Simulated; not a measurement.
# From the elastic tensor of BCl₃ to moduli and sound speeds

These are results of DFT PBE, scalar-relativistic, plane waves, PAW, not measurements. Settings: 420 eV plane-wave cutoff, Γ-centred 6×6×6 mesh, fixed occupations. No spin polarisation.

Space group R-3 (No. 148), trigonal, a = 6.575 Å, c = 23.444 Å. B has 3 Cl at 1.75 Å; around Cl lies 1 B at 1.75 Å.

The structure comes from a generated guess, relaxed at this level; another structure or a mixture of phases may lie lower. No dispersion correction is applied, so modes and constants that involve weak contacts between layers, chains or molecules come out too soft.

Relaxed-ion constants (GPa, on the Cartesian axes of the calculation):
```
2.3 0.9 0.3 0.0 0.0 0.0
0.9 2.3 0.3 0.0 0.0 0.0
0.4 0.4 1.5 0.0 0.0 0.0
0.0 0.0 0.0 0.1 0.0 0.0
0.0 0.0 0.0 0.0 0.1 0.0
0.0 0.0 0.0 0.0 0.0 0.7
```

Density 1.330 g/cm³; 8 atoms in 292.55 Å³.

```json
{
  "Bulk modulus, Voigt / Reuss / Hill": "1.0 / 0.9 / 1.0 GPa",
  "Shear modulus, Voigt / Reuss / Hill": "0.5 / 0.3 / 0.4 GPa",
  "Young's modulus": "1 GPa",
  "Poisson ratio": "0.329",
  "Pugh ratio B/G": "2.59 (over 1.75, the rule of thumb for ductile)",
  "Universal anisotropy index": "4.12",
  "Longitudinal and transverse sound speeds": "1054 and 532 m/s",
  "Debye temperature from the mean sound speed": "54 K"
}
```

The PBE elastic-constant run behind this (8 atoms in its input) took 32 min of wall time on one thread of Intel Xeon Platinum 8375C (Ice Lake), with a peak memory of 1.2 GiB. Launch command: `dft run input.yaml --threads 1 --pin off --max-ram 2560MiB --backend cpu --events-out ev --progress --plain --runs-dir out`. The host was shared with other jobs. The program was a development build.
